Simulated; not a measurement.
Computed with DFT PBE, scalar-relativistic, plane waves, PAW. Settings: cutoff 420 eV, Γ-centred meshes spaced at most about 0.3 Å⁻¹, and about 0.25 Å⁻¹ or finer for metals (2π included), Gaussian smearing. No spin polarisation.

Temperature and zero-point effects are left out.

Compare these two cells of Ge₃Te₂Pt, each relaxed at this level.

A.

Space group P6_3/mmc (No. 194). a = 6.737 Å, b = 6.737 Å, c = 10.235 Å, α = 90.00°, β = 90.00°, γ = 120.00°
| atom | site | symmetry | x | y | z |
| --- | --- | --- | --- | --- | --- |
| Ge | 6h | mm2 | 0.7346 | 0.8673 | 0.7500 |
| Te | 2c | -6m2 | 0.6667 | 0.3333 | 0.7500 |
| Te | 2a | -3m. | 0.0000 | 0.0000 | 0.5000 |
| Pt | 2d | -6m2 | 0.3333 | 0.6667 | 0.7500 |

B.

Space group P4/mmm (No. 123). a = 3.179 Å, b = 3.179 Å, c = 13.580 Å, α = 90.00°, β = 90.00°, γ = 90.00°
```tsv
atom	site	symmetry	x	y	z
Ge	1a	4/mmm	0.0000	0.0000	0.0000
Ge	2g	4mm	0.0000	0.0000	0.6138
Te	2h	4mm	0.5000	0.5000	0.8238
Pt	1d	4/mmm	0.5000	0.5000	0.5000
```

Question: Which would you expect to be lower, and how large is the difference?

Answer: B is lower, by 250 meV/atom. A has space group P6_3/mmc (No. 194), 33.5 Å³/atom and no gap on its mesh; B has space group P4/mmm (No. 123), 22.9 Å³/atom and no gap. Counting Ge or Te atoms around Pt (for each partner element, those within 1.25 times its shortest distance or 1.15 times the sum of covalent radii, where it is the nearest in units of that sum or under 1.3), A has Pt 3 and B has Pt 8. Even the lower one lies +0.11 eV/atom against the reference forms of the elements (uncorrected), so neither is stable at this level. In A, Ge has 1 Pt at 2.34 Å, 2 Ge at 2.68 Å, 2 Te at 2.99 Å and 2 Te at 3.39 Å; Te on a site of symmetry -6m2 has 6 Ge at 3.39 Å and 3 Pt at 3.89 Å; Pt is surrounded by 3 Ge at 2.34 Å and 3 Te at 3.89 Å; 1 more site not described. In B, Ge on a site of symmetry 4/mmm has 4 Ge at 3.18 Å and 8 Te at 3.28 Å; Te is surrounded by 4 Te at 3.18 Å, 4 Ge at 3.28 Å and 4 Ge at 3.63 Å; around Pt lie 8 Ge at 2.73 Å and 4 Pt at 3.18 Å; 1 more site not described. Both come from invented guesses.

Weakly bound directions are ill-defined at this level, which has no dispersion term (P4/mmm), and this can change margins and order among such cells. Spin–orbit coupling, which can matter for Pt and Te, is left out. Cells relaxed within their symmetry can be saddle points.
